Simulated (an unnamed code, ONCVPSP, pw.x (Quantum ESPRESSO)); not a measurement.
# Mn: does the ONCV potential hold in the solid?

ONCVPSP 4.0.1.1 (patched build) input, shortened (lines: element, Z, core and valence counts, functional; n l f; lmax; l rc ep ncon nbas qcut; lloc lpopt rc5 dvloc0; l nproj debl; icmod fcfact rcfact), PBEsol, scalar-relativistic:

```
  Mn 25.00    5    2  -116133      upf
    1    0    2.00
    2    0    2.00
    2    1    6.00
    3    0    2.00
    3    1    6.00
    3    2    5.00
    4    0    1.00
    2
    0    2.00    0.00    3    6    3.30
    1    2.00    0.14    4    7    4.70
    2    1.90    0.00    4    9    7.10
    4    2    1.20    1.00
    0    2    2.70
    1    1    3.90
    2    3    2.10
    3    3.00    1.05
```

In the p channel the program set the typed energies aside and used 0.050 Ha.

Atomic tests: cutoffs needed: 23 Ha and 35 Ha (the cutoffs (Ha) at which the residual kinetic energy of the hardest occupied pseudo-wave falls to 1 and 0.1 mHa per electron); ghost test: no bound ghost flagged; GHOST(+) flagged for s at 62.6 eV; largest excitation error: +814 meV (all-electron minus pseudo) for 3d3 4s0, out of 4 test configurations.

Crystal test: diamond Mn in pw.x 7.5, no spin, 9³ k-points, Fermi–Dirac smearing 0.01 Ry, cutoffs 85/340 Ry. The lattice is a test structure that the element need not adopt, and mesh and smearing are coarse. Spin polarisation and strong correlation are left out, which matters for this element.

pw.x input:

```
&control
  calculation='scf', prefix='x', pseudo_dir='./', outdir='./tmp', tstress=.true., disk_io='none'
/
&system
  ibrav=0, nat=2, ntyp=1, ecutwfc=85, ecutrho=340, nbnd=15,
  occupations='smearing', smearing='fd', degauss=0.01
/
&electrons
  conv_thr=1e-09, mixing_beta=0.4, electron_maxstep=70
/
ATOMIC_SPECIES
Mn 1.0 Mn.UPF
CELL_PARAMETERS angstrom
  0.00000000 2.43771442 2.43771442
  2.43771442 0.00000000 2.43771442
  2.43771442 2.43771442 0.00000000
ATOMIC_POSITIONS crystal
Mn 0.0000 0.0000 0.0000
Mn 0.2500 0.2500 0.2500
K_POINTS automatic
9 9 9 0 0 0
```

```bash
pw.x < Mn.scf.in > Mn.scf.out
```

Question: How does the run end?

Answer: It converges; the pressure is -7.82 GPa against 0.82 GPa from all-electron LAPW. This is a poor potential for the solid. The log shows:

```
     scf convergence threshold =      1.0E-09
     Exchange-correlation= PBESOL
     number of k points=    35  Fermi-Dirac smearing, width (Ry)=  0.0100
     iteration #  1     ecut=    85.00 Ry     beta= 0.40
     total energy              =     -59.09341858 Ry
     estimated scf accuracy    <       2.48632932 Ry
     iteration #  2     ecut=    85.00 Ry     beta= 0.40
     total energy              =     -59.56027858 Ry
     estimated scf accuracy    <       0.02057802 Ry
     iteration #  3     ecut=    85.00 Ry     beta= 0.40
     total energy              =     -59.56550084 Ry
     estimated scf accuracy    <       0.00594386 Ry
     iteration #  4     ecut=    85.00 Ry     beta= 0.40
     total energy              =     -59.56622980 Ry
     estimated scf accuracy    <       0.00104237 Ry
     [... 2 iterations left out ...]
     iteration #  7     ecut=    85.00 Ry     beta= 0.40
     total energy              =     -59.56655825 Ry
     estimated scf accuracy    <       0.00000019 Ry
     iteration #  8     ecut=    85.00 Ry     beta= 0.40
     total energy              =     -59.56655825 Ry
     estimated scf accuracy    <       0.00000016 Ry
     iteration #  9     ecut=    85.00 Ry     beta= 0.40
     total energy              =     -59.56655830 Ry
     estimated scf accuracy    <          8.7E-09 Ry
     iteration # 10     ecut=    85.00 Ry     beta= 0.40
     the Fermi energy is     9.5316 ev
!    total energy              =     -59.56655830 Ry
     estimated scf accuracy    <          4.8E-10 Ry
     smearing contrib. (-TS)   =      -0.00879297 Ry
     The total energy is F=E-TS. E is the sum of the following terms:
     one-electron contribution =       4.02867594 Ry
     hartree contribution      =      10.76205139 Ry
     xc contribution           =     -17.04975153 Ry
     ewald contribution        =     -57.29874112 Ry
     convergence has been achieved in  10 iterations
          total   stress  (Ry/bohr**3)                   (kbar)     P=      -78.19
     Message from routine punch:
     Nothing written, as per user request (disk_io='none')
```

Timing: one of the runs behind this, made with ONCVPSP, took 4.5 s (wall time) on one thread of Arm Neoverse V1. Command: `oncvpsp.x < Mn.dat > Mn.out`. The machine was shared with other jobs.
